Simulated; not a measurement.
A crystal relaxed with r2SCAN has space group Amm2 (No. 38) and a = 3.591 Å, b = 7.179 Å, c = 10.170 Å.

```csv
atom,site,x,y,z
P,2a,0.0000,0.5000,0.5026
Sb,4e,0.5000,0.2527,0.7496
Sb,2a,0.0000,0.5000,0.9997
Xx,2b,0.5000,0.5000,0.3908
Xx,4d,0.0000,0.7695,0.1162
Xx,2b,0.5000,0.5000,0.8753
```

r2SCAN gives an indirect gap of 0.60 eV, from Γ to T; the least direct gap is 0.69 eV at Γ. HSE06 gives an indirect gap of 1.03 eV, from Γ to T; the least direct gap is 1.13 eV at Γ. With PBE the valence top lies at Γ and the conduction bottom at T, 0.50 eV higher; the smallest vertical gap, at Γ, is 0.59 eV. Meshes: r2SCAN 8×4×4, HSE06 4×4×4, PBE 8×4×4.

Q: Which element is Xx?
A. Ga
B. In
C. B
D. Tl

A: C. Xx is B: B4Sb3P as one 8-atom ordering (Amm2) on the zincblende lattice. P has 4 B at 2.02–2.13 Å; Sb has 4 B at 2.19–2.31 Å; Sb has 4 B at 2.20–2.27 Å; B has 2 P at 2.13 Å and 2 Sb at 2.31 Å; B has 1 P at 2.02 Å and 3 Sb at 2.25–2.27 Å; B has 4 Sb at 2.19–2.20 Å.

Simulation only: spin-unpolarised, and no claim that this is the phase found in nature.

No spin-orbit coupling is included; it can move band edges with weight on the heavy atoms by tenths of an eV.

The meshes of the hybrids are coarse, so their gaps aren't converged to the digits shown.

Cost: 6 timed runs behind this (inputs of 8 atoms) took 31 s to 7.3 min of wall time each (median 85 s), on 4 threads of AMD EPYC (Zen 3). Of these: PBE band structure, 31 s; r2SCAN single point, 33 s; PBE relaxation, 65 s; r2SCAN relaxation, 1.7 min; HSE06 single point, 6.6 min. This isn't a like-for-like benchmark. The hosts were shared, and the program was a development build.
